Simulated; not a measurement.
Level of theory: DFT PBE, scalar-relativistic, plane waves, PAW. Cutoff 420 eV, Γ-centred meshes of about 0.25 Å⁻¹ or finer for metals and 0.3 Å⁻¹ for insulators (2π included), Gaussian smearing. No spin polarisation.

Temperature and zero-point effects are left out.

Two relaxed structures of Ta5Ti3:

A. Space group P4/mmm (No. 123), tetragonal, a = 3.305 Å, c = 13.125 Å. Ti on a site of symmetry 4mm is surrounded by 4 Ta at 2.84 Å, 4 Ti at 2.85 Å, 1 Ta at 3.25 Å and 5 Ti at 3.26–3.30 Å; Ti on a site of symmetry 4/mmm has 8 Ti at 2.85 Å, 2 Ta at 3.24 Å and 4 Ti at 3.30 Å; around Ta on a site of symmetry 4mm lie 4 Ti at 2.84 Å, 4 Ta at 2.86 Å, 1 Ti at 3.24 Å and 5 Ta at 3.30–3.33 Å; Ta on a site of symmetry 4/mmm has 8 Ta at 2.88 Å and 6 Ta at 3.30–3.33 Å; around Ta on a second site of symmetry 4mm lie 8 Ta at 2.86–2.88 Å, 1 Ti at 3.25 Å and 5 Ta at 3.30–3.36 Å.

B. Space group P4/mmm (No. 123), tetragonal, a = 3.326 Å, c = 12.890 Å. Ti on a site of symmetry 4mm is surrounded by 8 Ta at 2.84–2.87 Å, 5 Ti at 3.18–3.33 Å and 1 Ta at 3.21 Å; Ti on a site of symmetry 4/mmm has 8 Ta at 2.87 Å, 2 Ta at 3.21 Å and 4 Ti at 3.33 Å; Ta on a site of symmetry 4mm is surrounded by 4 Ta at 2.83 Å, 4 Ti at 2.87 Å, 1 Ti at 3.21 Å and 5 Ta at 3.24–3.33 Å; around Ta on a second site of symmetry 4mm lie 4 Ta at 2.83 Å, 4 Ti at 2.87 Å, 1 Ti at 3.21 Å and 5 Ta at 3.29–3.33 Å; around Ta on a site of symmetry 4/mmm lie 8 Ti at 2.84 Å and 6 Ta at 3.24–3.33 Å.

**Question.** Which arrangement of the elements on these sites is preferred, and by what margin?

**Answer.** A is lower, by 30 meV/atom. The two share one framework of sites and differ in which element sits where. A has Ti and Ta ordered on bcc sites, space group P4/mmm (No. 123), 17.9 Å³/atom and no gap on its mesh; B has Ti and Ta ordered on bcc sites, space group P4/mmm (No. 123), 17.8 Å³/atom and no gap. Counting all near atoms (those within 1.25 times the shortest distance at each site; a plus sign parts nearer from farther groups), A and B both have Ta 8+6, Ti 8+6. Even the lower one lies +0.05 eV/atom against the reference forms of the elements (uncorrected), so neither is stable at this level. Both come from trial cells of a structure search, whose lowest cell (Amm2, 17.9 Å³/atom) lies 26 meV/atom below the lower of the two.

Spin–orbit coupling, which can matter for Ta, is left out. Trial moments fell under 0.15 μB along the way in P4/mmm; another start might hold them. With atoms moved at random, A came back. B had no clear such test and can be a saddle point.

Wall-clock times with 8 atoms in the input, where recorded: PBE single point (2 runs), 43 to 51 s each; PBE cell relaxation (2 runs), 2.7 to 3 min each. They ran on one thread of Intel Xeon Platinum 8259CL (Skylake/Cascade Lake). Launch command: `dft run input.yaml --threads 1 --pin off --max-ram 2560MiB --backend cpu --events-out ev --progress --plain --runs-dir out`. Each time covers all that its run computed. The hosts were shared, and the program was a development build.
